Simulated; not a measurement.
# Deforming SbRu

```yaml
crystal:
  lattice:
    - [0.00000, 2.69425, 2.69425]
    - [2.69425, 0.00000, 2.69425]
    - [2.69425, 2.69425, 0.00000]
  atoms:
    - { symbol: Ru, position: [0.00000, 0.00000, 0.00000] }
    - { symbol: Sb, position: [0.50000, 0.50000, 0.50000] }
```

Atom numbers follow the list: Ru1, Sb2.

The structure comes from a relaxation in the same program, started in the rocksalt type, and has space group Fm-3m. Whether it is a known phase or the ground state wasn't checked.

Spin polarisation is left out, and whether a magnetic state lies lower isn't shown here.

No spin–orbit coupling, which matters for the heavy atoms here.

These are results of DFT, PBE, all-electron LAPW, scalar-relativistic, not measurements.

Sampling and basis: a Γ-centred 12×12×12 k mesh, Fermi–Dirac smearing of 0.08 eV, basis error target 0.5 meV/atom, no spin polarisation.

The unchanged cell is at 0.03 GPa, so energy changes include a term −P ΔV where the volume moves.

In a metal, stresses and small energies carry noise from the k mesh.

x, y and z are the Cartesian axes of the cell as listed; fractional coordinates follow a strain, and an engineering shear is twice the off-diagonal strain component.

With this change (x and y strained by +2 %, z held), what becomes of the energy and stress?

Energy change +15 meV/atom; stress change (xx, yy, zz, yz, xz, xy) -5.96, -5.96, -2.19, 0.00, 0.00, 0.00 GPa, compression positive.

With this change (xy engineering shear strain of +2 %), what becomes of the energy and stress?

Energy change under 1 meV/atom; stress change (xx, yy, zz, yz, xz, xy) -0.03, -0.03, 0.05, 0.00, 0.00, 0.35 GPa, compression positive.

With this change (atom 2 (Sb) moved by (0.1414, 0.1414, 0.0000) Å), what becomes of the energy and stress and forces?

Energy change +36 meV/atom; stress change (xx, yy, zz, yz, xz, xy) 4.15, 4.15, -0.68, 0.00, 0.00, -0.64 GPa, compression positive; change of the force on Sb2 (-0.555, -0.555, 0.000) eV/Å.

What force constant does this one finite step give for Sb2 along its displacement (all its periodic images move with it)?

k = −ΔF·u/|u|² = 3.92 eV/Å², so the force pulls the atom back.

Cost: 4 timed runs behind this (inputs of 2 atoms) took 53 s to 3 min of wall time each, on one thread of Arm Neoverse V1 or Arm Neoverse V2. Launch command: `dft run input.yaml --threads 1 --pin off --max-ram 2048MiB --backend cpu --events-out ev --progress --plain --runs-dir out`. The hosts were shared, and the program was a development build.
